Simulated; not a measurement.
A relaxation computed with an electronic-structure code, from input to last step.

```yaml
crystal:
  lattice:
    - [5.424344088, 0.0, 0.0]
    - [-2.712172044, 4.6976197791, 0.0]
    - [0.0, 0.0, 3.8899266593]
  atoms:
    - { symbol: Ba, position: [0.3333333333, 0.6666666667, 0.4783] }
    - { symbol: Ba, position: [0.6666666667, 0.3333333333, 0.5217] }
    - { symbol: "Y", position: [0.0, 0.0, 0.0] }
basis:
  ecutwfc: 420
kpoints:
  mp_grid: { grid: [6, 6, 4] }
hamiltonian:
  xc: pbe
scf:
  occupations: { method: gaussian, width: 0.1 }
  lower_state_search: "off"
output:
  forces: true
  stress: true
  eigenvalues: true
relax:
  adjacent_minimum: "off"
  f_tol: 0.04
  max_steps: 70
  cell: { stress_tol: 0.4 }
```

```bash
dft run input.yaml --threads 1 --pin off --max-ram 2560MiB --backend cpu --events-out ev --progress --plain --runs-dir out
```

Level of theory: DFT PBE, scalar-relativistic, plane waves, PAW.

Of 7 frames 7 are shown, positions in Å and forces in eV/Å; the SCF threshold varies from step to step. Steps run on the plane waves of an earlier cell, with a Pulay correction in the pressure. The basis is chosen afresh for the last frame, the zero of the energies, and at times for earlier ones too; energy and pressure step there, also at an unchanged geometry. Here that happened at step 7 (-6 meV/atom, 0.2 GPa); the frames before carry an error of that size.

```xyz
3
Lattice="5.4243 0.0000 0.0000 -2.7122 4.6976 0.0000 0.0000 0.0000 3.8899" Properties=species:S:1:pos:R:3:forces:R:3 pbc="T T T" step=1 free_energy_over_end_meV_per_atom=508.02 pressure_GPa=8.79
Ba    0.0000    3.1317    1.8606    0.0000    0.0000   -0.0813
Ba    2.7122    1.5659    2.0294    0.0000    0.0000    0.0813
Y     0.0000    0.0000    0.0000    0.0000    0.0000    0.0000
3
Lattice="5.6912 0.0000 0.0000 -2.8456 4.9287 0.0000 0.0000 0.0000 3.9425" Properties=species:S:1:pos:R:3:forces:R:3 pbc="T T T" step=2 free_energy_over_end_meV_per_atom=306.67 pressure_GPa=5.87
Ba    0.0000    3.2858    1.8758    0.0000    0.0000   -0.1567
Ba    2.8456    1.6429    2.0667    0.0000    0.0000    0.1567
Y     0.0000    0.0000    0.0000    0.0000    0.0000    0.0000
3
Lattice="5.9604 0.0000 0.0000 -2.9802 5.1619 0.0000 0.0000 0.0000 3.9998" Properties=species:S:1:pos:R:3:forces:R:3 pbc="T T T" step=3 free_energy_over_end_meV_per_atom=157.21 pressure_GPa=3.31
Ba    0.0000    3.4412    1.8434    0.0000    0.0000   -0.2140
Ba    2.9802    1.7206    2.1565    0.0000    0.0000    0.2140
Y     0.0000    0.0000    0.0000    0.0000    0.0000    0.0000
3
Lattice="6.2292 0.0000 0.0000 -3.1146 5.3947 0.0000 0.0000 0.0000 4.0198" Properties=species:S:1:pos:R:3:forces:R:3 pbc="T T T" step=4 free_energy_over_end_meV_per_atom=61.99 pressure_GPa=1.09
Ba    0.0000    3.5965    1.7181    0.0000    0.0000   -0.2563
Ba    3.1146    1.7982    2.3017    0.0000    0.0000    0.2563
Y     0.0000    0.0000    0.0000    0.0000    0.0000    0.0000
3
Lattice="6.3887 0.0000 0.0000 -3.1943 5.5328 0.0000 0.0000 0.0000 3.9829" Properties=species:S:1:pos:R:3:forces:R:3 pbc="T T T" step=5 free_energy_over_end_meV_per_atom=18.35 pressure_GPa=0.28
Ba    0.0000    3.6885    1.5072    0.0000    0.0000   -0.1442
Ba    3.1943    1.8443    2.4757    0.0000    0.0000    0.1442
Y     0.0000    0.0000    0.0000    0.0000    0.0000    0.0000
3
Lattice="6.4994 0.0000 0.0000 -3.2497 5.6286 0.0000 0.0000 0.0000 3.9331" Properties=species:S:1:pos:R:3:forces:R:3 pbc="T T T" step=6 free_energy_over_end_meV_per_atom=5.89 pressure_GPa=-0.08
Ba    0.0000    3.7524    1.2911    0.0000    0.0000    0.0094
Ba    3.2497    1.8762    2.6420    0.0000    0.0000   -0.0094
Y     0.0000    0.0000    0.0000    0.0000    0.0000    0.0000
3
Lattice="6.4994 0.0000 0.0000 -3.2497 5.6286 0.0000 0.0000 0.0000 3.9331" Properties=species:S:1:pos:R:3:forces:R:3 pbc="T T T" step=7 free_energy_over_end_meV_per_atom=0.00 pressure_GPa=0.11
Ba    0.0000    3.7524    1.2911    0.0000    0.0000    0.0096
Ba    3.2497    1.8762    2.6420    0.0000    0.0000   -0.0096
Y     0.0000    0.0000    0.0000    0.0000    0.0000    0.0000
```

The start puts this composition into another compound's structure type, which needn't suit it. The cell swells from 33.0 to 48.0 Å³ an atom, so the end can be far from any stable crystal. At the end the space group is P-3m1 (tolerance 0.05 Å).

The run took 14 s on 1 thread of Intel(R) Xeon(R) 6975P-C (Granite Rapids), with other jobs on the host, peak memory 0.46 GiB.

The k mesh is coarse.